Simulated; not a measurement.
# Lattice vibrations of Ti$_{2}$C at Γ

Method: DFT PBE, scalar-relativistic, plane waves, PAW. Cutoff 420 eV, 6×6×6 k-points (Γ-centred), Gaussian smearing of 0.10 eV. No spin polarisation. Phonons by linear response, acoustic sum rule imposed.

Relaxed structure:
```yaml
crystal:
  lattice:
    - [0.00000, 4.31777, 4.31777]
    - [4.31777, 0.00000, 4.31777]
    - [4.31777, 4.31777, 0.00000]
  atoms:
    - { symbol: Ti, position: [0.88124, 0.88124, 0.88124] }
    - { symbol: Ti, position: [0.88124, 0.35627, 0.88124] }
    - { symbol: Ti, position: [0.88124, 0.88124, 0.35627] }
    - { symbol: Ti, position: [0.36876, 0.36876, 0.89373] }
    - { symbol: Ti, position: [0.36876, 0.89373, 0.36876] }
    - { symbol: Ti, position: [0.35627, 0.88124, 0.88124] }
    - { symbol: Ti, position: [0.36876, 0.36876, 0.36876] }
    - { symbol: Ti, position: [0.89373, 0.36876, 0.36876] }
    - { symbol: C, position: [0.12500, 0.62500, 0.12500] }
    - { symbol: C, position: [0.12500, 0.12500, 0.62500] }
    - { symbol: C, position: [0.62500, 0.12500, 0.12500] }
    - { symbol: C, position: [0.12500, 0.12500, 0.12500] }
```

It was reached by relaxing an invented guess, and it needn't be the stable form of this composition. In a metal, frequencies depend on the k mesh and the smearing, soft modes most.

(1) Is this structure stable against zone-centre distortions?

(2) List the optical modes at Γ (i marks imaginary ones).

## Answers

(1) Yes, at Γ: no optical mode is imaginary. Strains and other wave vectors aren't tested by this run.

(2)
```tsv
frequency (cm⁻¹)	degeneracy
215	3
240	3
245	3
259	2
261	2
267	3
324	1
337	3
364	1
576	3
599	3
613	2
685	3
705	1
```

Time and hardware: the PBE phonon run behind this took 5 min of wall time on 3 threads of AMD EPYC (Zen 3), with a peak memory of 2.9 GiB. Launch command: `dft run input.yaml --threads 3 --pin off --max-ram 7680MiB --backend cpu --events-out ev --progress --plain --runs-dir out`. The host was shared, so the time is rough. The program was a development build.
